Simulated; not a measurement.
Level of theory: DFT PBE, scalar-relativistic, plane waves, PAW. All cells share a 420 eV cutoff and Γ-centred k meshes spaced about 0.3 Å⁻¹ or finer (0.25 for metals, 2π included). No spin polarisation in the final relaxations.

Temperature and zero-point effects are left out. All come from trial cells, and lower structures may exist.

Task: Order these relaxed structures of Zr2OF2 by energy, lowest first, with the energy over the lowest of them.
1.

Space group Pm (No. 6). a = 3.951 Å, b = 3.328 Å, c = 5.592 Å, α = 90.00°, β = 102.07°, γ = 90.00°
| atom | site | symmetry | x | y | z |
| --- | --- | --- | --- | --- | --- |
| Zr | 1a | m | 0.7866 | 0.0000 | 0.1763 |
| Zr | 1b | m | 0.1064 | 0.5000 | 0.8012 |
| O | 1a | m | 0.2578 | 0.0000 | 0.0483 |
| F | 1a | m | 0.1705 | 0.0000 | 0.5445 |
| F | 1b | m | 0.6861 | 0.5000 | 0.4387 |

2.

Space group P-3m1 (No. 164). a = 3.088 Å, b = 3.088 Å, c = 9.278 Å, α = 90.00°, β = 90.00°, γ = 120.00°
```tsv
atom	site	symmetry	x	y	z
Zr	2d	3m.	0.3333	0.6667	0.1617
O	1a	-3m.	0.0000	0.0000	0.0000
F	2c	3m.	0.0000	0.0000	0.6880
```

3.

Space group P3m1 (No. 156). a = 3.475 Å, b = 3.475 Å, c = 7.576 Å, α = 90.00°, β = 90.00°, γ = 120.00°
| atom | site | symmetry | x | y | z |
| --- | --- | --- | --- | --- | --- |
| Zr | 1a | 3m. | 0.0000 | 0.0000 | 0.1750 |
| Zr | 1b | 3m. | 0.3333 | 0.6667 | 0.5073 |
| O | 1b | 3m. | 0.3333 | 0.6667 | 0.2292 |
| F | 1c | 3m. | 0.6667 | 0.3333 | 0.0182 |
| F | 1a | 3m. | 0.0000 | 0.0000 | 0.6802 |

Result: 3 (0 meV/atom), 1 (18 meV/atom), 2 (119 meV/atom). Forms: 3 P3m1; 1 Pm; 2 P-3m1. Counting F or O atoms around Zr (for each partner element, those within 1.25 times its shortest distance or 1.15 times the sum of covalent radii, where it is the nearest in units of that sum or under 1.3; a plus sign parts groups by distance over the sum of covalent radii; a slash parts the counts of unlike sites): cell 3 has Zr 1+3/3+3; cell 1 has Zr 5; cell 2 has Zr 6.

Weakly bound directions are ill-defined at this level, which has no dispersion term (P3m1, P-3m1), and this can change margins and order among such cells. With atoms moved at random, P3m1 came back. Without a clear test, and held by symmetry: Pm and P-3m1.

Some structure types and database cells were kept out of the candidates from the start, so a known form may be missing.

Timing: 6 of the runs behind this (inputs of 5 atoms; 1 unconverged or failed) lasted 11 s to 2.9 min of wall time each (median 76 s), on one thread of Intel Xeon Platinum 8259CL (Skylake/Cascade Lake). Launch command: `dft run input.yaml --threads 1 --pin off --max-ram 2560MiB --backend cpu --events-out ev --progress --plain --runs-dir out`. The hosts were shared, so the times are rough. The program was a development build.
